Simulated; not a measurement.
The cell is Al₃InN₄ as one 8-atom ordering (Cm) on the zincblende lattice; cell and atoms were relaxed with r2SCAN. It is monoclinic, Cm (No. 8); a = 10.624 Å, b = 3.188 Å, c = 5.553 Å, β = 100.0° in the conventional setting, 11.58 Å³ an atom. Around Al lie 4 N at 1.89–1.96 Å; around Al lie 4 N at 1.86–1.95 Å; around Al lie 4 N at 1.85–1.92 Å; around In lie 4 N at 2.10–2.16 Å; around N lie 3 Al at 1.93 Å and 1 In at 2.16 Å; around N lie 4 Al at 1.92–1.96 Å; around N lie 3 Al at 1.89 Å and 1 In at 2.12 Å; around N lie 2 Al at 1.85–1.86 Å and 2 In at 2.10 Å.

```
Al In N
1.0
     5.31180   -1.59424   -0.00159
     5.31180    1.59424   -0.00159
    -0.96742    0.00000    5.46838
Al In N
3 1 4
Direct
  0.99492 0.99492 0.99009
  0.50363 0.50363 0.50783
  0.25155 0.25155 0.75008
  0.74872 0.74872 0.24860
  0.54265 0.54265 0.18037
  0.06794 0.06794 0.68994
  0.81469 0.81469 0.91046
  0.32589 0.32589 0.47263
```

4 runs of a plane-wave code on this cell differ in the functional (and in the settings that go with it). Levels are in eV from each run's valence top; v1 is the last filled band, c1 the first empty one.

Run A, mean stress 0.0 GPa (compression positive):
```tsv
point	v4	v3	v2	v1	c1	c2
Γ	-1.09	-0.57	-0.35	0.00	2.51	5.39
C	-2.42	-1.83	-1.72	-1.10	5.04	5.85
Y₂	-1.07	-0.96	-0.51	-0.01	3.54	4.57
M₂	-1.70	-1.23	-1.07	-0.15	4.46	5.51
```

Run B, mean stress -1.0 GPa (compression positive):
```tsv
point	v4	v3	v2	v1	c1	c2
Γ	-1.15	-0.58	-0.35	0.00	3.95	6.83
C	-2.59	-1.95	-1.83	-1.14	6.50	7.32
Y₂	-1.12	-1.00	-0.52	-0.02	4.92	6.13
M₂	-1.81	-1.29	-1.13	-0.16	6.01	6.94
```

Run C, mean stress -0.9 GPa (compression positive):
```tsv
point	v4	v3	v2	v1	c1	c2
Γ	-1.14	-0.58	-0.36	0.00	3.25	6.08
C	-2.56	-1.94	-1.82	-1.14	5.76	6.58
Y₂	-1.11	-1.00	-0.51	-0.01	4.19	5.39
M₂	-1.80	-1.28	-1.12	-0.16	5.26	6.20
```

Run D, mean stress +4.4 GPa (compression positive):
```tsv
point	v4	v3	v2	v1	c1	c2
Γ	-1.03	-0.54	-0.34	0.00	2.05	4.80
C	-2.36	-1.77	-1.66	-1.07	4.52	5.30
Y₂	-1.00	-0.92	-0.52	-0.01	3.06	4.07
M₂	-1.63	-1.22	-1.01	-0.15	3.98	4.94
```

Question: Match the runs to PBE, r2SCAN, HSE06, PBE0.

Answer: A is r2SCAN, B is PBE0, C is HSE06, D is PBE. In order of the gap: PBE 2.05, r2SCAN 2.51, HSE06 3.25, PBE0 3.95 eV. The stress vanishes for r2SCAN, which relaxed the cell.

The calculation is spin-unpolarised, and the structure need not be a phase that has been made.

The runs are scalar-relativistic, without spin-orbit coupling.

The program warns that its thresholds are loose for a hybrid's stress.

The meshes of the hybrids are coarse, so their gaps aren't converged to the digits shown.

Wall-clock times with 8 atoms in the input: PBE band structure, 12 s; r2SCAN single point, 20 s; PBE relaxation, 45 s; r2SCAN relaxation, 47 s; PBE0 single point, 3.4 min; HSE06 single point, 3.4 min. They ran on 4 threads of Arm Neoverse V1. Launch command: `dft run input.yaml --threads 4 --pin off --max-ram 6451MiB --backend cpu --events-out ev --progress --plain --runs-dir out`. This isn't a like-for-like benchmark. The hosts were shared with other jobs. The program was a development build.
